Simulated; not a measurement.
**What a trial cell of BaSn relaxes into**

Computed with DFT PBE, scalar-relativistic, plane waves, PAW. Cutoff 420 eV, Γ-centred k mesh, Gaussian smearing, no spin polarisation in the final step.

BaSn was placed on the rock salt structure type (Fm-3m, No. 225), with Ba in place of Na, Sn in place of Cl, at a guessed volume.

```xyz
2
Lattice="0.0000 3.3875 3.3875 3.3875 0.0000 3.3875 3.3875 3.3875 0.0000" Properties=species:S:1:pos:R:3 pbc="T T T"
Ba    0.0000    0.0000    0.0000
Sn    3.3875    3.3875    3.3875
```

Steps on the 4×4×4 mesh (2 atoms). 4 of 4 steps are shown, and the free energy counts from the last. Trial steps that were taken back and renewals of the plane-wave basis can be among the rows.

```csv
step,ΔF (meV/atom),V (Å³/atom),P (GPa)
1,98.7,38.87,5.18
2,2.1,44.84,0.57
3,0.3,45.70,0.13
4,0.0,45.70,0.13
```

A final relaxation ran on a 14×14×14 mesh. The relaxed crystal, Fm-3m (No. 225):

Space group Fm-3m (No. 225). a = 7.160 Å, b = 7.160 Å, c = 7.160 Å, α = 90.00°, β = 90.00°, γ = 90.00°
```json
{"atom": "Ba", "site": "4a", "symmetry": "m-3m", "x": "0.0000", "y": "0.0000", "z": "0.0000"}
{"atom": "Sn", "site": "4b", "symmetry": "m-3m", "x": "0.5000", "y": "0.0000", "z": "0.0000"}
```

| Quantity | Value |
| --- | --- |
| Volume per atom | 45.89 Å³ |
| Density | 4.63 g/cm³ |
| Energy over the elements | -0.17 eV/atom |
| Gap on the 14×14×14 mesh | 0 eV (a metal) |

The zero of energy is the elements' standard structures at the same level; no fitted shifts are applied.

The final run used a 14×14×14 mesh on its 2-atom cell and 0.10 eV smearing. For metals, differences of a few meV/atom aren't resolved.

A structure relaxed within its symmetry needn't be a true minimum.

Cost: 3 runs of about 0.57 core-minutes in all, on Arm Neoverse V2 (shared hosts).